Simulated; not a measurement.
**What a trial cell of V2SiS3 relaxes into**

Theory: DFT PBE, scalar-relativistic, plane waves, PAW. Cutoff 420 eV, Gaussian smearing, Γ-centred meshes. Cell and atoms relax first on a coarse mesh, the cell is then made exact in the group found at 0.06 to 0.08 Å, and last on a converged mesh; the steps can't lower the symmetry of their start. Collinear spin, starting moments V 2.0 (×2) μB; the moments died out early, so the last step has no spin.

The cell of V2SiS3 is invented: species swapped into a database cell of Al3Ni2Pt (P4/mmm, No. 123), with S on the Al sites, V on the Ni sites and Si on the Pt sites. Its size is a rough estimate.

```
V Si S
1.0
     3.29417    0.00000    0.00000
     0.00000    3.29417    0.00000
     0.00000    0.00000    9.84861
V Si S
2 1 3
Direct
  0.00000 0.00000 0.33426
  0.00000 0.00000 0.66574
  0.00000 0.00000 0.00000
  0.50000 0.50000 0.18374
  0.50000 0.50000 0.50000
  0.50000 0.50000 0.81625
```

Formation energies are uncorrected and refer to the elements' standard structures at the same level.

Problem. Which structure results?

Solution. The symmetry stays P4/mmm (No. 123). The volume per atom shrinks by 22.2 %, from 17.8 to 13.9 Å³. The shortest distance goes from 2.76 Å (V–S) to 2.45 Å (V–S). Conventional cell: a = 2.944 Å, c = 9.596 Å. Around V lie 8 S at 2.45–2.59 Å, 5 V at 2.94–3.09 Å and 1 Si at 3.25 Å; Si has 8 S at 2.86 Å, 4 Si at 2.94 Å and 2 V at 3.25 Å; S on a site of symmetry 4mm has 4 V at 2.45 Å, 5 S at 2.83–2.94 Å and 4 Si at 2.86 Å; S on a site of symmetry 4/mmm has 8 V at 2.59 Å and 6 S at 2.83–2.94 Å.

```cif
data_structure
_symmetry_space_group_name_H-M 'P 1'
_symmetry_Int_Tables_number 1
_cell_length_a 2.9441
_cell_length_b 2.9441
_cell_length_c 9.5960
_cell_angle_alpha 90.000
_cell_angle_beta 90.000
_cell_angle_gamma 90.000
_cell_volume 83.18
loop_
_atom_site_label
_atom_site_type_symbol
_atom_site_fract_x
_atom_site_fract_y
_atom_site_fract_z
_atom_site_occupancy
V1 V 0.00000 0.00000 0.33908 1
V2 V 0.00000 0.00000 0.66092 1
Si1 Si 0.00000 0.00000 0.00000 1
S1 S 0.50000 0.50000 0.20463 1
S2 S 0.50000 0.50000 0.50000 1
S3 S 0.50000 0.50000 0.79537 1
```

Problem. How does it come out in energy, and is it a metal?

Solution. The formation energy is −0.30 eV/atom. The gap on the 10×10×4 mesh of the 6-atom cell is 0 eV (a metal).

The last run used Gaussian smearing of 0.10 eV. No Hubbard U is applied to the 3d shell of V. The reference form of S is held partly by dispersion forces, which this level lacks. Trial moments died out on the coarse mesh, so the last step has no spin; another magnetic start might hold. Symmetry constrained the relaxation, so the result can be a saddle point. Another cell of the same search, in P4/nmm, lies 120 meV/atom lower, so this cell isn't the stable form at this level.

Run times: 3 of the runs behind this (PBE cell relaxation; inputs of 6 to 12 atoms) took 35 to 53 s of wall time each, on 1 to 4 threads of Intel Xeon Platinum 8375C (Ice Lake). Launch command of the longest: `dft run input.yaml --threads 1 --pin off --max-ram 2560MiB --backend cpu --events-out ev --progress --plain --runs-dir out`. The hosts were shared with other jobs. The program was a development build.
